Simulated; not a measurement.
These are results of DFT PBE, scalar-relativistic, plane waves, PAW, not measurements. All cells share a 420 eV cutoff and Γ-centred k meshes spaced at most about 0.3 Å⁻¹ (about 0.25 or finer for metals, 2π included). Collinear spin in cells that started with moments and kept them past the coarse steps, no spin elsewhere.

Each of these unrelaxed guesses is relaxed in cell and atoms within its symmetry. A guess keeps its type if space group and coordination stay and the shape of the cell changes little (axis ratios within about 15 %, angles within 6°); the volume may change.

1. Mg3SeS2

Space group P-3m1 (No. 164). a = 4.499 Å, b = 4.499 Å, c = 7.272 Å, α = 90.00°, β = 90.00°, γ = 120.00°
| atom | site | symmetry | x | y | z |
| --- | --- | --- | --- | --- | --- |
| Mg | 1b | -3m. | 0.0000 | 0.0000 | 0.5000 |
| Mg | 2d | 3m. | 0.6667 | 0.3333 | 0.3555 |
| Se | 1a | -3m. | 0.0000 | 0.0000 | 0.0000 |
| S | 2d | 3m. | 0.3333 | 0.6667 | 0.2582 |

2. Al3Ga2As5

Space group I-4m2 (No. 119). a = 3.860 Å, b = 3.860 Å, c = 27.293 Å, α = 90.00°, β = 90.00°, γ = 90.00°
```tsv
atom	site	symmetry	x	y	z
Al	2b	-4m2	0.5000	0.5000	0.0000
Al	4e	2mm.	0.5000	0.5000	0.2000
Ga	4e	2mm.	0.5000	0.5000	0.4000
As	4f	2mm.	0.0000	0.5000	0.0500
As	4f	2mm.	0.5000	0.0000	0.1500
As	2c	-4m2	0.0000	0.5000	0.2500
```

3. Ti3Pt (collinear spin from parallel moments)

Space group P4/mmm (No. 123). a = 4.554 Å, b = 4.554 Å, c = 3.703 Å, α = 90.00°, β = 90.00°, γ = 90.00°
| atom | site | symmetry | x | y | z |
| --- | --- | --- | --- | --- | --- |
| Ti | 1a | 4/mmm | 0.0000 | 0.0000 | 0.0000 |
| Ti | 2e | mmm. | 0.5000 | 0.0000 | 0.5000 |
| Pt | 1c | 4/mmm | 0.5000 | 0.5000 | 0.0000 |

4. In2Ga3As5

Space group R3m:H (No. 160). a = 3.998 Å, b = 3.998 Å, c = 48.971 Å, α = 90.00°, β = 90.00°, γ = 120.00°
```tsv
atom	site	symmetry	x	y	z
In	3a	3m	0.3333	0.6667	0.2667
In	3a	3m	0.3333	0.6667	0.0667
Ga	3a	3m	0.0000	0.0000	0.0000
Ga	3a	3m	0.0000	0.0000	0.2000
Ga	3a	3m	0.6667	0.3333	0.1333
As	3a	3m	0.6667	0.3333	0.2833
As	3a	3m	0.3333	0.6667	0.2167
As	3a	3m	0.0000	0.0000	0.1500
As	3a	3m	0.6667	0.3333	0.0833
As	3a	3m	0.3333	0.6667	0.0167
```

**Question.** Which guesses survive the relaxation?

**Answer.** Guesses 2, 3 and 4 keep their type.

```json
{"guess": "1", "kept": "no", "start group": "P-3m1", "end group": "P-3m1", "V start (Å³/atom)": "21.2", "V end": "18.9", "b/a and c/a, end over start": "1.00, 1.52", "nearest neighbours start": "Mg 7/12, S 4, Se 14", "nearest neighbours end": "Mg 6, S 6, Se 6"}
{"guess": "2", "kept": "yes", "start group": "I-4m2", "end group": "I-4m2", "V start (Å³/atom)": "20.3", "V end": "23.6", "b/a and c/a, end over start": "1.00, 1.00", "nearest neighbours start": "Al 4, As 4, Ga 4", "nearest neighbours end": "Al 4, As 4, Ga 4"}
{"guess": "3", "kept": "yes", "start group": "P4/mmm", "end group": "P4/mmm", "V start (Å³/atom)": "19.2", "V end": "16.1", "b/a and c/a, end over start": "1.00, 0.92", "nearest neighbours start": "Pt 12, Ti 12", "nearest neighbours end": "Pt 12, Ti 12"}
{"guess": "4", "kept": "yes", "start group": "R3m", "end group": "R3m", "V start (Å³/atom)": "22.6", "V end": "26.1", "b/a and c/a, end over start": "1.00, 1.00", "nearest neighbours start": "As 4, Ga 4, In 4", "nearest neighbours end": "As 4, Ga 4, In 4"}
```

Neighbours count within 15 % of an atom's shortest distance; end groups are read at 0.02 Å (0.05 Å in metals).

Spin–orbit coupling, which can matter for Pt, is left out. The magnetic state reached may not be the lowest. Cells relaxed within their symmetry can be saddle points.

In counts of neighbours, a slash parts the counts of unlike sites.

Time and hardware: 4 of the runs behind this (PBE cell relaxation; inputs of 4 to 10 atoms) took 2 to 22 min of wall time each, on 1 to 4 threads of AMD EPYC (Zen 3) or Intel Xeon at 2.5 GHz (Skylake/Cascade Lake). Launch command of the longest: `dft run input.yaml --threads 4 --pin off --max-ram 8192MiB --backend cpu --events-out ev --progress --plain --runs-dir out`. The hosts were shared, so the times are rough. The program was a development build.
